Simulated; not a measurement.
# LaSi₂Ni₂: relaxation

The input file (plane waves):

```yaml
crystal:
  lattice:
    - [0.0, 4.090645, 0.0]
    - [4.090645, 0.0, 0.0]
    - [2.045323, 2.045323, -4.948144]
  atoms:
    - { symbol: Ni, position: [0.75, 0.25, 0.5] }
    - { symbol: Ni, position: [0.25, 0.75, 0.5] }
    - { symbol: La, position: [0.0, 0.0, 0.0] }
    - { symbol: Si, position: [0.39, 0.39, 0.22] }
    - { symbol: Si, position: [0.61, 0.61, 0.78] }
  symmetry: { tolerance: 0.0003 }
kpoints:
  mp_grid: { grid: [5, 5, 5], shift: [0, 0, 0] }
magnetization:
  spin_polarized: false
scf:
  occupations: { method: fixed }
  max_iter: 50
hamiltonian:
  pseudopotentials: { kind: paw }
  xc: r2scan
basis:
  ecutwfc: 500
output:
  forces: true
  stress: true
  eigenvalues: true
relax:
  max_steps: 40
  cell: {}
```

Launch command:

```bash
dft run input.yaml --threads 1 --pin off --max-ram 2560MiB --backend cpu --events-out ev --progress --plain --runs-dir out
```

Origin of the cell: a known structure type with other elements, at an estimated volume, so it need not be a known compound.

Output:

```
Error: inconsistent input (scf.occupations.method, magnetization): a σ = 0 step fill (method: fixed, or a smearing width below the step floor) cannot realise an odd electron count (55) without a locked total moment — the per-k integer fill puts the same N_el/2 bands in each spin channel; set magnetization.spin_polarized: true with magnetization.spin_locking.lock_magnetization: h […]
```

Task: What is wrong with this input?

Result: It holds fixed occupations whatever the gap: `scf.occupations` typed as { method: fixed }. The input was rejected before any iteration.

Timing: the run behind this (5 atoms in its input) lasted 0.4 s of wall time on one thread of Intel Xeon Platinum 8259CL (Skylake/Cascade Lake). The host was shared, so the time is rough. The program was a development build.
